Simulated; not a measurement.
## CdO: pressure against volume scale

Results calculated with an electronic-structure code, not measured. Periodic Kohn-Sham DFT of a crystal at fixed atoms, scaled to volume_scale times the given cell; pressure positive in compression, energy less spherical unpolarised free atoms, largest_vzz the field gradient of largest size among the nuclei.

The cell before it is scaled or strained (space group F-43m, No. 216):
```
cell vectors (Å)
   0.0000     2.5671     2.5671
   2.5671     0.0000     2.5671
   2.5671     2.5671     0.0000
atoms (fractions of the cell vectors)
Cd  0.00000  0.00000  0.00000
O   0.25000  0.25000  0.25000
```

Settings of every row: method frozen-core PAW; functional PBE; relativity scalar; k mesh 13x13x13; filling fermi-dirac; smearing width 0.05 eV; wave cutoff 420 eV; paw set soft_2.

Atom start moment: 0 on all atoms.

Limits: the cell comes from a prototype or a list of computed structures and needn't be the stable phase.

```csv
row,volume scale,V (Å³/atom),pressure (GPa)
1,0.95,16.071,5.356
2,0.975,16.494,?
3,1,16.917,0.013
4,1.025,17.34,-2.139
5,1.05,17.763,-4.008
```

Question: what pressure should row 2 give?

Worked fit of pressure. Take u = (V_r/V)^(2/3) − 1 with V_r = 17.129 Å³ an atom, which is twice the finite (Eulerian) strain; such expansions in the strain, on which the Birch-Murnaghan equation of state is built, carry the rest volume and the bulk modulus. The shown rows have u = 0.04342, 0.00834, -0.00813, -0.02394. Least squares give pressure = −1.1051 + 131.001 × u + 409.81 × u² GPa; a straight line predicts inner rows, each left out in turn, worse (root mean square 0.28 against 0.0083 GPa). The rows lie off it by 0.000, -0.003, 0.004, -0.002. The pressure vanishes at u = 0.0082, or V = 16.92 Å³ an atom, and there the bulk modulus at fixed shape and fractions is B = −V dP/dV = (2/3)(1 + u) dP/du = 92.6 GPa. The withheld row has u = 0.0255, so the fit gives −1.1051 + 131.001 × (0.0255) + 409.81 × (0.0255)² = 2.502 GPa.

The calculation gave 2.495 GPa. The fit lies 0.007 GPa (0.075 % of the column's range) above it; its largest miss of a shown row is 0.004 GPa.

Run times: 5 timed runs behind this (inputs of 2 atoms) took 3.8 to 18 s of wall time each (median 5.5 s), on one thread of Arm Neoverse V2. Launch command: `dft run input.yaml --threads 1 --pin off --max-ram 2048MiB --backend cpu --events-out ev --progress --plain --runs-dir out`. The hosts were shared, and the program was a development build.
